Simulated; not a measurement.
ScPd3 in the AuCu3-type structure

Method: PBE, scalar-relativistic; no spin polarisation; PAW, 420 eV, 8×8×8 k-mesh, Gaussian smearing of 0.05 eV; PAW files: the program's generated set soft_2.

```cif
data_structure
_symmetry_space_group_name_H-M 'P 1'
_symmetry_Int_Tables_number 1
_cell_length_a 4.0065
_cell_length_b 4.0065
_cell_length_c 4.0065
_cell_angle_alpha 90.000
_cell_angle_beta 90.000
_cell_angle_gamma 90.000
_cell_volume 64.31
loop_
_atom_site_label
_atom_site_type_symbol
_atom_site_fract_x
_atom_site_fract_y
_atom_site_fract_z
_atom_site_occupancy
Sc1 Sc 0.00000 0.00000 0.00000 1
Pd1 Pd 0.00000 0.50000 0.50000 1
Pd2 Pd 0.50000 0.50000 0.00000 1
Pd3 Pd 0.50000 0.00000 0.50000 1
```

The start was a prototype's sites filled with these elements; the Crystallography Open Database holds the compound in this structure.

Path: Γ–X–M–Γ–R–X | R–M, with Γ = (0.000, 0.000, 0.000), X = (0.000, 0.500, 0.000), M = (0.500, 0.500, 0.000), R = (0.500, 0.500, 0.500) in reciprocal vectors of the calculation's cell.

Levels between -5 and 3 eV from the Fermi level at the path's named points:
```tsv
point	below E_F (eV)	above E_F (eV)
Γ	-4.70 -4.58 -4.58 -4.30 -4.30 -4.30 -2.14 -2.14 -2.14 -0.86 -0.86 -0.27	0.15 0.15 0.15 2.95 2.95
X	-4.58 -4.11 -3.88 -3.72 -3.38 -3.09 -3.09 -2.87 -2.56 -2.56 -1.80 -1.54 -1.54 -1.42 -1.41 -0.71	0.16 1.80 1.80 2.36 2.84
M	-3.56 -3.56 -3.25 -3.18 -3.14 -2.90 -2.90 -2.74 -2.56 -2.56 -2.06 -1.91 -1.77 -1.77 -1.39 -1.22 -0.61	2.08 2.08 2.24 2.24 2.81
R	-4.57 -4.51 -4.51 -4.51 -2.75 -2.75 -2.75 -2.05 -2.05 -2.05 -1.76 -1.76 -0.17 -0.17 -0.17	1.03 1.16 1.16 1.16 2.48 2.48 2.48
```

(1) By these bands, is it a metal or an insulator, and if it has a gap, where are the band edges on this path?

Answer:

(1) A metal: bands cross the Fermi level.

With 65 valence electrons in the calculation's cell and no magnetic order, the bands, two electrons each, can't all be full or empty: band theory demands a metal. (Only strong correlation, outside this picture, could make a Mott insulator of it.)

The PBE single point behind this (4 atoms in its input) took 18 s on 2 threads of Arm Neoverse V1, with a peak memory of 0.39 GiB. Command: `dft run input.yaml --threads 2 --pin off --max-ram 2662MiB --backend cpu --events-out ev --progress --plain --runs-dir out`. The host was shared with other jobs. The program was a development build.
